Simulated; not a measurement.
GaN in the zincblende structure, relaxed with r2SCAN, was run under altered settings. All numbers are computed, without spin polarisation but where a row says otherwise.

```xyz
2
Lattice="0.0000 2.2490 2.2490 2.2490 0.0000 2.2490 2.2490 2.2490 0.0000" Properties=species:S:1:pos:R:3 pbc="T T T"
Ga    0.0000    0.0000    0.0000
N     1.1245    1.1245    1.1245
```

The base run's other keys:
```yaml
kpoints:
  mp_grid: { grid: [6, 6, 6] }
hamiltonian:
  xc: pbesol
scf:
  occupations: { method: fixed }
  n_extra_bands: 4
```

It takes 6 iterations with 459 plane waves at 420 eV and 16 k points, and leaves a mean stress of -0.02 GPa. The gap over this mesh is 1.701 eV. It ran on 4 threads of Arm Neoverse N1, with other jobs on the host.

Outcomes, with energy and stress as changes against the base:
```
                                setting            outcome  ΔF (meV/atom)  Δ mean stress (GPa)  gap on the mesh (eV)  iterations  wall time
                  scf.n_extra_bands: 24          converged            0.0                 0.00                 1.701           6     0.91 s
            scf.eigensolver.kind: dense          converged            0.0                 0.00                 1.701           6      4.9 s
scf.occupations: methfessel_paxton 0.05          converged            0.0                 0.00                 1.701           6     0.72 s
        kpoints.mp_grid.grid: [4, 4, 4]          converged            +31                -0.02                 1.681           6     0.62 s
  scf.convergence.dr2_threshold: 0.0001  converged, warned            0.0                  0.0                 1.701           6     0.73 s
                       basis.xc_grid: 1          converged            0.0                 0.00                 1.701           6     0.71 s
          scf.occupations: gaussian 0.5          converged            0.0                +0.01                 1.701           6     0.72 s
                     basis.ecutwfc: 200  converged, warned          +6055               +12.81                 0.662           7     0.56 s
                   scf.mixing.beta: 1.0          converged            0.0                 0.00                 1.701           6     0.73 s
                         accuracy: high          converged            0.0                 0.00                 1.701           8     0.79 s
      scf.occupations: fermi_dirac 0.05          converged            0.0                 0.00                 1.701           6     0.74 s
                       basis.xc_grid: 3          converged            0.0                 0.00                 1.701           6     0.74 s
                     basis.ecutwfc: 900          converged           -3.9                -0.03                 1.702           7      1.4 s
                   hamiltonian.xc: pw91            refused              –                    –                     –           –     0.04 s
```
A dash marks a value that wasn't obtained or can't be compared. Stress is positive in compression. The base took 0.92 s.

- kpoints.mp_grid.grid: [4, 4, 4]. The free energy moves by +31 meV an atom, the mean stress by -0.02 GPa and the gap on the mesh by -0.020 eV (to 1.681). The mesh is too coarse.
- scf.convergence.dr2_threshold: 0.0001. It converges in 6 iterations, as the base does. Even so loose a threshold leaves the results unchanged here, which can't be counted on. Warned: force scf threshold loose, stress scf threshold loose.
- basis.ecutwfc: 200. 137 plane waves in place of 459. The free energy moves by +6055 meV an atom, the mean stress by +12.81 GPa and the gap on the mesh by -1.039 eV (to 0.662). The basis is too small: these are errors of the cutoff. Warned: cutoff below recommended.
- basis.ecutwfc: 900. 1411 plane waves in place of 459. The free energy moves by -3.9 meV an atom, the mean stress by -0.03 GPa and the gap on the mesh by +0.002 eV (to 1.702). The base cutoff was converged to that degree.
- hamiltonian.xc: pw91. The program doesn't start. Error: YAML parse error: line 12 column 7: hamiltonian.xc: unknown variant `pw91`, expected one of […]

Within 1 meV an atom, 0.1 GPa and 0.005 eV of the base stay: scf.n_extra_bands: 24; scf.eigensolver.kind: dense; scf.occupations: methfessel_paxton 0.05; scf.convergence.dr2_threshold: 0.0001; basis.xc_grid: 1; scf.occupations: gaussian 0.5; scf.mixing.beta: 1.0; accuracy: high; scf.occupations: fermi_dirac 0.05; basis.xc_grid: 3.

The runs are scalar-relativistic, without spin-orbit coupling.
